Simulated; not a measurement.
Method: DFT PBE, scalar-relativistic, plane waves, PAW. Cutoff 420 eV, Γ-centred meshes of about 0.25 Å⁻¹ or finer for metals and 0.3 Å⁻¹ for insulators (2π included), Gaussian smearing. No spin polarisation.

These are static total energies at zero pressure.

Compare these two cells of CaZn₂P₂, each relaxed at this level.

A.

```cif
data_structure
_symmetry_space_group_name_H-M 'R-3m:H'
_symmetry_Int_Tables_number 166
_cell_length_a 3.9782
_cell_length_b 3.9782
_cell_length_c 21.9310
_cell_angle_alpha 90.000
_cell_angle_beta 90.000
_cell_angle_gamma 120.000
_cell_volume 300.58
loop_
_atom_site_label
_atom_site_type_symbol
_atom_site_symmetry_multiplicity
_atom_site_Wyckoff_symbol
_atom_site_fract_x
_atom_site_fract_y
_atom_site_fract_z
_atom_site_occupancy
Ca1 Ca 3 b 0.66667 0.33333 0.83333 1
Zn1 Zn 6 c 0.66667 0.33333 0.96408 1
P1 P 6 c 0.00000 0.00000 0.74480 1
```

B.

```cif
data_structure
_symmetry_space_group_name_H-M 'P6_3/mmc'
_symmetry_Int_Tables_number 194
_cell_length_a 4.0293
_cell_length_b 4.0293
_cell_length_c 13.8883
_cell_angle_alpha 90.000
_cell_angle_beta 90.000
_cell_angle_gamma 120.000
_cell_volume 195.27
loop_
_atom_site_label
_atom_site_type_symbol
_atom_site_symmetry_multiplicity
_atom_site_Wyckoff_symbol
_atom_site_fract_x
_atom_site_fract_y
_atom_site_fract_z
_atom_site_occupancy
Ca1 Ca 2 b 0.00000 0.00000 0.75000 1
Zn1 Zn 4 f 0.33333 0.66667 0.93498 1
P1 P 4 f 0.66667 0.33333 0.88276 1
```

Question: Which form is favoured at zero pressure, and by what margin per atom?

Answer: B is lower, by 66 meV/atom. A has space group R-3m (No. 166), 20.0 Å³/atom and a gap of 0.19 eV on its mesh; B has space group P6_3/mmc (No. 194), 19.5 Å³/atom and a gap of 0.75 eV. Counting P atoms around Ca and Zn (those within 1.25 times the shortest such distance or 1.15 times the sum of covalent radii, 1.27 where that leaves under three), A and B both have Ca 6, Zn 4. Both come from trial cells of a structure search, whose lowest cell (P-3m1, 19.3 Å³/atom) lies 42 meV/atom below the lower of the two. The part of the Crystallography Open Database at hand lists CaZn2P2 in space group No. 164, which no cell shown has.

Kohn–Sham gaps at this level usually fall short of measured ones. Small gaps are read on the mesh alone, and bands can cross between its points. With atoms moved at random, B came back. A had no clear such test and can be a saddle point. Some types were kept out of the candidates beforehand, so the set may lack a known form.

Run times: 3 of the runs behind this (PBE cell relaxation; inputs of 5 to 10 atoms) took 20 to 73 s of wall time each, on one thread of Intel Xeon 6975P-C (Granite Rapids). Launch command: `dft run input.yaml --threads 1 --pin off --max-ram 2560MiB --backend cpu --events-out ev --progress --plain --runs-dir out`. The hosts were shared, so the times are rough. The program was a development build.
